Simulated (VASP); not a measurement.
# Be3C (P4/mmm) in VASP: settings compared

Aim: see how the results for Be3C move with the level of theory and the settings. Levels: PBE, PBEsol+D3. Tasks: relaxation of cell and atoms, electrostatic potential.

Everything below comes from runs of VASP 6.6.1. Logs are shortened: lines on timing, memory, paths and dates and some standing lists are left out, and cuts for length are marked.

**1. Starting point**

The structure is tetragonal, space group P4/mmm (No. 123). The conventional cell has a = 2.565 Å, b = 2.565 Å, c = 6.686 Å, α = 90.00°, β = 90.00°, γ = 90.00°. Be (site symmetry 4mm) is surrounded by 4 C at 2.40 Å and 8 Be at 2.53 to 2.56 Å. Be (site symmetry 4/mmm) has 12 Be at 2.53 to 2.56 Å as nearest neighbours. C (site symmetry 4/mmm) is surrounded by 8 Be at 2.40 Å and 4 C at 2.56 Å.

The cell was built by a generator and needn't be a form met in nature.

**2. Relaxation of cell and atoms, PBE**

INCAR

```
PREC     = Accurate       # precision mode
ENCUT    = 600            # plane-wave cutoff, eV
EDIFF    = 1E-6           # SCF threshold, eV
ISMEAR   = 0              # smearing method
SIGMA    = 0.05           # smearing width, eV
LREAL    = F              # projectors in reciprocal space
LASPH    = T              # aspherical terms in the spheres
NELM     = 60             # most SCF steps
ALGO     = Normal         # electronic algorithm
ISIF     = 3              # what is computed and relaxed
LWAVE    = F              # write WAVECAR
LCHARG   = F              # write CHGCAR
GGA      = PE             # functional
IBRION   = 2              # ionic algorithm
NSW      = 60             # ionic steps
EDIFFG   = -0.005         # ionic threshold
```

KPOINTS

```
regular mesh
0
Gamma
  10 10 4
```

POSCAR

```
Be3C
1.0
    2.5646348900      0.0000000000      0.0000000000
    0.0000000000      2.5646348900      0.0000000000
    0.0000000000      0.0000000000      6.6864038900
Be C
3 1
Direct
    0.5000000000      0.5000000000      0.7642198200
    0.0000000000      0.0000000000      0.5000000000
    0.5000000000      0.5000000000      0.2357801800
    0.0000000000      0.0000000000      0.0000000000
```

Potentials or basis: VASP PAW PBE potentials, release 64 (Be, C).

On the command line:

```bash
$ cat potpaw_PBE.64/Be/POTCAR potpaw_PBE.64/C/POTCAR > POTCAR
$ mpirun -np 1 vasp_std > vasp.out
```

OUTCAR:

```text
PREC = Accurate
   ENCUT = 600
   EDIFF = 1E-6
   ISMEAR = 0
   LREAL = F
   LASPH = T
   NELM = 60
   ISIF = 3
   GGA = PE
   IBRION = 2
   NSW = 60
   EDIFFG = -0.005

 ion  position               nearest neighbor table
   1  0.500  0.500  0.764-
   2  0.000  0.000  0.500-
   3  0.500  0.500  0.236-
   4  0.000  0.000  0.000-

  LATTYP: Found a simple tetragonal cell.
 ALAT       =     2.5646348900
 C/A-ratio  =     2.6071562530

  Lattice vectors:

 A1 = (   2.5646348900,   0.0000000000,   0.0000000000)
 A2 = (   0.0000000000,   2.5646348900,   0.0000000000)
 A3 = (   0.0000000000,   0.0000000000,   6.6864038900)

Analysis of symmetry for initial positions (statically):
=====================================================================
 Subroutine PRICEL returns:
 Original cell was already a primitive cell.

 Routine SETGRP: Setting up the symmetry group for a
 simple tetragonal supercell.

 Subroutine GETGRP returns: Found 16 space group operations
 (whereof 16 operations were pure point group operations)
 out of a pool of 16 trial point group operations.

The static configuration has the point symmetry D_4h.

Analysis of symmetry for dynamics (positions and initial velocities):
=====================================================================
 Subroutine PRICEL returns:
 Original cell was already a primitive cell.

 Routine SETGRP: Setting up the symmetry group for a
 simple tetragonal supercell.

 Subroutine GETGRP returns: Found 16 space group operations
 (whereof 16 operations were pure point group operations)
 out of a pool of 16 trial point group operations.

The dynamic configuration has the point symmetry D_4h.

 Subroutine INISYM returns: Found 16 space group operations
 (whereof 16 operations are pure point group operations),
 and found     1 'primitive' translations

----------------------------------------------------------------------------------------

                                     Primitive cell

  volume of cell :      43.9788

  direct lattice vectors                    reciprocal lattice vectors
     2.564634890  0.000000000  0.000000000     0.389919050  0.000000000  0.000000000
     0.000000000  2.564634890  0.000000000     0.000000000  0.389919050  0.000000000
     0.000000000  0.000000000  6.686403890     0.000000000  0.000000000  0.149557223

  length of vectors
     2.564634890  2.564634890  6.686403890     0.389919050  0.389919050  0.149557223

  position of ions in fractional coordinates (direct lattice)
     0.500000000  0.500000000  0.764219820
     0.000000000  0.000000000  0.500000000
     0.500000000  0.500000000  0.235780180
     0.000000000  0.000000000  0.000000000

  ion indices of the primitive-cell ions
   primitive index   ion index
                 1           1
                 2           2
                 3           3
                 4           4

----------------------------------------------------------------------------------------

 KPOINTS: regular mesh

Automatic generation of k-mesh.
 Grid dimensions read from file:
 generate k-points for:   10   10    4

 Generating k-lattice:

  Cartesian coordinates                     Fractional coordinates (reciprocal lattice)
     0.038991905  0.000000000  0.000000000     0.100000000  0.000000000  0.000000000
     0.000000000  0.038991905  0.000000000     0.000000000  0.100000000  0.000000000
     0.000000000  0.000000000  0.037389306     0.000000000  0.000000000  0.250000000

  Length of vectors
     0.038991905  0.038991905  0.037389306

  Shift w.r.t. Gamma in fractional coordinates (k-lattice)
     0.000000000  0.000000000  0.000000000

 Subroutine IBZKPT returns following result:
 ===========================================

 Found     63 irreducible k-points:

 Following reciprocal coordinates:
            Coordinates               Weight
  0.000000  0.000000  0.000000      1.000000
  0.100000  0.000000  0.000000      4.000000
  0.200000  0.000000  0.000000      4.000000
  0.300000  0.000000  0.000000      4.000000
  0.400000  0.000000  0.000000      4.000000
  0.500000  0.000000  0.000000      2.000000
[... 16 lines left out ...]
  0.100000  0.000000  0.250000      8.000000
  0.200000  0.000000  0.250000      8.000000
 [... further k-points ...]
   k-points           NKPTS =     63   k-points in BZ     NKDIM =     63   number of bands    NBANDS=      9
   number of dos      NEDOS =    301   number of ions     NIONS =      4
   total plane-waves  NPLWV =  21600
   dimension x,y,z NGX =    20 NGY =   20 NGZ =   54
   dimension x,y,z NGXF=    40 NGYF=   40 NGZF=  108
   ions per type =               3   1
   NGX,Y,Z   is equivalent  to a cutoff of  12.96, 12.96, 13.43 a.u.
   NGXF,Y,Z  is equivalent  to a cutoff of  25.93, 25.93, 26.85 a.u.
 SYSTEM =  unknown system
   PREC   = accura    normal or accurate (medium, high low for compatibility)
   ISTART =      0    job   : 0-new  1-cont  2-samecut
   ICHARG =      2    charge: 1-file 2-atom 10-const
   ISPIN  =      1    spin polarized calculation?
   LNONCOLLINEAR =      F non collinear calculations
   LSORBIT =      F    spin-orbit coupling
   LASPH  =      T    aspherical Exc in radial PAW
   ENCUT  =  600.0 eV  44.10 Ry    6.64 a.u.   5.12  5.12 13.35*2*pi/ulx,y,z
   NELM   =     60;   NELMIN=  2; NELMDL= -5     # of ELM steps
   EDIFF  = 0.1E-05   stopping-criterion for ELM
   LREAL  =      F    real-space projection
   EDIFFG = -.5E-02   stopping-criterion for IOM
   NSW    =     60    number of steps for IOM
   IBRION =      2    ionic relax: 0-MD 1-quasi-New 2-CG
   NFREE  =      1    steps in history (QN), initial steepest desc. (CG)
   ISIF   =      3    stress and relaxation
   ISYM   =      2    0-nonsym 1-usesym 2-fastsym
   POTIM  = 0.5000    time-step for ionic-motion
   TEBEG  =    0.0;   TEEND  =   0.0 temperature during run
   PSTRESS=    0.0 pullay stress
   NELECT =      10.0000    total number of electrons
   NUPDOWN=      -1.0000    fix difference up-down
   EMIN   =  10.00;   EMAX   =-10.00  energy-range for DOS
   EFERMI =   0.00;   METHOD = LEGACY
   ISMEAR =     0;   SIGMA  =   0.05  broadening in eV -4-tet -1-fermi 0-gaus
   EFERMI_NEDOS =   21; number of points for ismear=-14 and -15
   IALGO  =     38    algorithm
   IMIX   =      4    mixing-type and parameters
     AMIX     =   0.40;   BMIX     =  1.00
     AMIX_MAG =   1.60;   BMIX_MAG =  1.00
  volume/ion in A,a.u.               =      10.99        74.20
  Fermi-wavevector in a.u.,A,eV,Ry     =   0.999218  1.888248 13.584556  0.998437
  Thomas-Fermi vector in A             =   2.131494
   LORBIT       =      0    0 simple, 1 ext, 2 COOP (PROOUT), +10 PAW based schemes
   GGA     = PE    functional components
   LHFCALC =     F    Hartree Fock is set to
   AEXX    =    0.0000 exact exchange contribution
   IVDW    =     0    specifies the selected vdW correction
   LEPSILON=     F    determine dielectric tensor
   LRPA    =     F    only Hartree local field effects (RPA)
 conjugate gradient relaxation of ions
 non-spin polarized calculation
 Gauss-broadening in eV      SIGMA  =   0.05
  energy-cutoff  :      600.00
  volume of cell :       43.98
 maximum number of plane-waves:      1487
   NGX = 11   NGY = 11   NGZ = 27

--------------------------------------- Ionic step        1  -------------------------------------------

 number of electron      10.0000000 magnetization

 Free energy of the ion-electron system (eV)
  ---------------------------------------------------
  ext. energy  EPLUGINS =         0.00000000
  ---------------------------------------------------
  free energy    TOTEN  =       -15.46809252 eV

  energy without entropy =      -15.46552127  energy(sigma->0) =      -15.46680690

 E-fermi :   4.2954     XC(G=0):  -9.8358

 val. band max:        4.2840802373   @ k =   0.3000   0.0000   0.0000
 cond. band min:       4.2988027389   @ k =   0.5000   0.1000   0.0000
 fundamental gap:      0.0147225017
 Fermi energy:         4.2953906818

 k-point     1 :       0.0000    0.0000    0.0000
  band No.  band energies     occupation
      1      -8.3575      2.00000
      2      -3.6201      2.00000
      3      -2.8539      2.00000
      4       2.6723      2.00000
      5       6.7921      0.00000
      6       6.7921      0.00000
      7       7.0753      0.00000
      8      12.6092      0.00000
      9      12.6093      0.00000
[... 383 lines left out ...]
  FREE ENERGIE OF THE ION-ELECTRON SYSTEM (eV)
  ---------------------------------------------------
  free  energy   TOTEN  =       -17.1704403030 eV

  energy  without entropy=      -17.1688533974  energy(sigma->0) =      -17.16964685

[... ionic steps 4 to 13 ...]

--------------------------------------- Ionic step       14  -------------------------------------------

 number of electron      10.0000000 magnetization

------------------------ aborting loop because EDIFF is reached ----------------------------------------

  FORCE on cell =-STRESS in cart. coord.  units (eV):
  Direction    XX          YY          ZZ          XY          YZ          ZX
  --------------------------------------------------------------------------------------
  -------------------------------------------------------------------------------------
  Total        0.0334727      0.0334727     -0.0283454      0.0000000      0.0000000     -0.0000000
  in kB        1.7300667      1.7300667     -1.4650587      0.0000000      0.0000000     -0.0000000
  external PRESSURE =       0.6650249 kB  Pullay stress =       0.0000000 kB
[... 61 lines left out ...]
  energy  without entropy=      -17.2914846854  energy(sigma->0) =      -17.29174305

--------------------------------------- Ionic step       16  -------------------------------------------

 number of electron      10.0000000 magnetization

 Free energy of the ion-electron system (eV)
  ---------------------------------------------------
  ext. energy  EPLUGINS =         0.00000000
  ---------------------------------------------------
  free energy    TOTEN  =       -17.29204153 eV

  energy without entropy =      -17.29141773  energy(sigma->0) =      -17.29172963

 E-fermi :   7.5255     XC(G=0): -10.9951

 val. band max:        7.5062693912   @ k =   0.3000   0.1000   0.0000
 cond. band min:       7.5879463993   @ k =   0.4000   0.2000   0.0000
 fundamental gap:      0.0816770081
 Fermi energy:         7.5254736382

 k-point     1 :       0.0000    0.0000    0.0000
  band No.  band energies     occupation
      1      -9.0786      2.00000
      2      -1.8378      2.00000
      3      -1.6422      2.00000
      4       5.2455      2.00000
      5       9.6254      0.00000
      6       9.6254      0.00000
      7      11.5787      0.00000
      8      19.2529      0.00000
      9      19.2529      0.00000
[... 307 lines left out ...]
  FREE ENERGIE OF THE ION-ELECTRON SYSTEM (eV)
  ---------------------------------------------------
  free  energy   TOTEN  =       -17.2920415277 eV

  energy  without entropy=      -17.2914177269  energy(sigma->0) =      -17.29172963

 reached required accuracy - stopping structural energy minimisation
```

It took 95 s on 1 thread of AMD EPYC 9R45 (Zen 5), shared host; peak memory 0.15 GiB.

What came out:

| Quantity | Value |
| --- | --- |
| Free energy | -17.2920 eV |
| Relaxed volume | 7.75 Å³/atom |
| Relaxed cell | a = 2.282 Å, b = 2.282 Å, c = 5.955 Å, α = 90.00°, β = 90.00°, γ = 90.00° |
| Space group after relaxing (to 0.05 Å) | P4/mmm (No. 123) |
| Energy gained by relaxing | 456.0 meV/atom |
| Ionic steps | 16 |
| Pressure after relaxing | 0.0 GPa |
| Band gap on the k mesh | none (metal or under the smearing width) |

Forces on the atoms (eV/Å):
```
Be   0.000  0.000 -0.003
Be   0.000  0.000  0.000
Be   0.000  0.000  0.003
C    0.000  0.000  0.000
```

The path:
| step | energy change (eV) | largest force (eV/Å) | pressure (GPa) | volume (Å³) |
| --- | --- | --- | --- | --- |
| 1 | 0.0000 | 1.0175 | -27.23 | 43.98 |
| 2 | -1.5670 | 0.9018 | -11.41 | 33.12 |
| 3 | -1.7023 | 0.7030 | -0.77 | 30.29 |
| 4 | -1.7042 | 0.6578 | 1.12 | 29.88 |
| 5 | -1.7526 | 0.4527 | 1.74 | 29.87 |
| 6 | -1.7955 | 0.1735 | 3.16 | 29.86 |
| 7 | -1.7989 | 0.1025 | 4.21 | 29.85 |
| 8 | -1.8210 | 0.0921 | -1.05 | 31.18 |
| 9 | -1.8210 | 0.0966 | -0.91 | 31.15 |
| 10 | -1.8227 | 0.1258 | -0.03 | 31.08 |
| 11 | -1.8237 | 0.0349 | -0.32 | 31.10 |
| 12 | -1.8237 | 0.0261 | -0.35 | 31.10 |
| 13 | -1.8237 | 0.0296 | -0.34 | 31.10 |
| 14 | -1.8239 | 0.0089 | 0.07 | 31.00 |
| 15 | -1.8239 | 0.0070 | 0.10 | 30.99 |
| 16 | -1.8239 | 0.0028 | 0.01 | 31.01 |

Final structure:
```
Be C
1.0
     2.28173    0.00000    0.00000
     0.00000    2.28173    0.00000
     0.00000    0.00000    5.95544
Be C
3 1
Direct
  0.50000 0.50000 0.79989
  0.00000 0.00000 0.50000
  0.50000 0.50000 0.20011
  0.00000 0.00000 0.00000
```

Levels at points of the mesh, in eV from the Fermi level:
```
           k point  band 3  band 4  band 5  band 6  band 7  band 8
(0.00, 0.00, 0.00)   -9.17   -2.28    2.10    2.10    4.05   11.73
(0.50, 0.00, 0.00)   -6.43   -4.60   -1.89    0.28    3.21    4.45
(0.50, 0.50, 0.00)   -6.45   -0.93    0.69    0.69    1.18    1.18
(0.00, 0.00, 0.50)   -5.77   -5.65    2.11    2.11    7.68   10.67
(0.50, 0.00, 0.50)   -6.63   -4.80   -0.16    0.59    1.58    3.93
(0.50, 0.50, 0.50)   -6.40   -0.88   -0.81   -0.81    1.85    4.16
```

Caveat: the volume moved by over 15 % at a fixed basis, so the end points are rough.

**3. Electrostatic potential, PBEsol+D3**

INCAR

```
SYSTEM = Be3C
ALGO = Normal
EDIFF = 1E-6
ENCUT = 520
GGA = PS
ISIF = 2
ISMEAR = 0
IVDW = 11
LASPH = .TRUE.
LCHARG = .TRUE.
LREAL = .FALSE.
LVHAR = .TRUE.
LWAVE = .FALSE.
NBANDS = 7
NELM = 80
PREC = Accurate
SIGMA = 0.01
```

Be3C.cif

```cif
data_Be3C
_cell_length_a 2.56463489
_cell_length_b 2.56463489
_cell_length_c 6.68640389
_cell_angle_alpha 90.00000000
_cell_angle_beta 90.00000000
_cell_angle_gamma 90.00000000
_space_group_name_H-M_alt 'P4/mmm'
_space_group_name_Hall '-P 4 2'
_space_group_IT_number 123
loop_
_space_group_symop_operation_xyz
'x,y,z'
'-x,-y,-z'
'-y,x,z'
'y,-x,-z'
'-x,-y,z'
'x,y,-z'
'y,-x,z'
'-y,x,-z'
'x,-y,-z'
'-x,y,z'
'-y,-x,-z'
'y,x,z'
'-x,y,-z'
'x,-y,z'
'y,x,-z'
'-y,-x,z'
loop_
_atom_site_label
_atom_site_type_symbol
_atom_site_symmetry_multiplicity
_atom_site_Wyckoff_symbol
_atom_site_fract_x
_atom_site_fract_y
_atom_site_fract_z
_atom_site_occupancy
Be1 Be 2 h 0.5000000000 0.5000000000 0.7642198200 1
Be2 Be 1 b 0.0000000000 0.0000000000 0.5000000000 1
C1 C 1 a 0.0000000000 0.0000000000 0.0000000000 1
```

KPOINTS

```
k-points
0
G
  10 10 4
  0 0 0
```

POSCAR

```
Be C 
 1.0000000000000000
     2.5646348899999998    0.0000000000000000    0.0000000000000000
     0.0000000000000000    2.5646348899999998    0.0000000000000000
     0.0000000000000000    0.0000000000000000    6.6864038900000002
 Be  C  
   3   1
Cartesian
  1.2823174449999997  1.2823174449999997  5.1098823772630988
  1.2823174449999999  1.2823174449999999  1.5765215127369010
  0.0000000000000000  0.0000000000000000  3.3432019449999997
  0.0000000000000000  0.0000000000000000  0.0000000000000000
```

Potentials or basis: VASP PAW PBE potentials, release 64 (Be, C).

On the command line:

```bash
$ ase convert -i cif -o vasp Be3C.cif POSCAR
$ cat potpaw_PBE.64/Be/POTCAR potpaw_PBE.64/C/POTCAR > POTCAR
$ mpirun -np 1 vasp_std > vasp.out
```

Run time: 9.4 s. Hardware: 1 thread of AMD EPYC 9R45 (Zen 5), shared host; peak memory 0.14 GiB.

Results (log left out):

```
Free energy                : -16.9563 eV
Pressure                   : -29.7 GPa
Largest force              : 1.069 eV/Å
Band gap on the k mesh     : none (metal or under the smearing width)
Dispersion energy per atom : -0.105 eV
```

Forces on the atoms (eV/Å):
```
Be   0.000  0.000  1.069
Be   0.000  0.000 -1.069
Be   0.000  0.000  0.000
C    0.000  0.000  0.000
```

Stress tensor (GPa, compression positive):
```
-28.00   0.00   0.00
  0.00 -28.00   0.00
  0.00   0.00 -33.16
```

Levels at points of the mesh, in eV from the Fermi level:
| k point | band 2 | band 3 | band 4 | band 5 | band 6 | band 7 |
| --- | --- | --- | --- | --- | --- | --- |
| (0.00, 0.00, 0.00) | -7.93 | -7.18 | -1.64 | 2.50 | 2.50 | 2.79 |
| (0.50, 0.00, 0.00) | -5.88 | -4.25 | -3.86 | -2.70 | -0.10 | 2.23 |
| (0.50, 0.50, 0.00) | -3.46 | -3.46 | -0.04 | 0.14 | 0.14 | 1.36 |
| (0.00, 0.00, 0.50) | -8.78 | -4.65 | -4.39 | 2.51 | 2.51 | 6.01 |
| (0.50, 0.00, 0.50) | -5.78 | -4.75 | -4.20 | -0.97 | 0.04 | 1.35 |
| (0.50, 0.50, 0.50) | -3.33 | -3.33 | -0.88 | -0.88 | -0.04 | 2.74 |

Caveat: the pressure on the cell as given is tens of GPa; the PAW data sets were made with another functional, which shifts forces and pressure a little; pairwise dispersion overbinds metals, which lowers pressure and volume.

**4. For comparison**

An earlier run on the cell as given: functional PBE; potentials or basis VASP PAW PBE potentials, release 64 (Be, C); cutoff 520 eV; k mesh 10 × 10 × 4; occupations fermi-dirac, width 0.05 eV; no spin polarisation.

- Pressure: -27.2 GPa
- Largest force: 0.997 eV/Å
- Band gap on the k mesh: none (metal or under the smearing width)

**5. Summary**

| task | level | cell | cutoff (eV) | smearing | other keys | gap on the mesh (eV) | pressure (GPa) | largest force (eV/Å) |
| --- | --- | --- | --- | --- | --- | --- | --- | --- |
| relaxation of cell and atoms | PBE | relaxed | 600 | gaussian 0.05 eV | - | none | 0.0 | - |
| electrostatic potential | PBEsol+D3 | as given | 520 | gaussian 0.01 eV | NBANDS = 7 | none | -29.7 | 1.07 |
| single point | PBE | as given | 520 | fermi-dirac 0.05 eV | - | none | -27.2 | 1.00 |

Alike in all rows: potentials or basis VASP PAW PBE potentials, release 64 (Be, C); no spin polarisation; k mesh 10 × 10 × 4.

Caveats: the volume moved by over 15 % at a fixed basis, so the end points are rough (some runs); the pressure on the cell as given is tens of GPa (some runs); the PAW data sets were made with another functional, which shifts forces and pressure a little (some runs); pairwise dispersion overbinds metals, which lowers pressure and volume (some runs); so large a pressure means that the cell lies far from this level's equilibrium, or that cutoff or potentials fall short (some runs).

Total energies depend on the potentials used, so only differences within one code and one set of settings carry meaning.
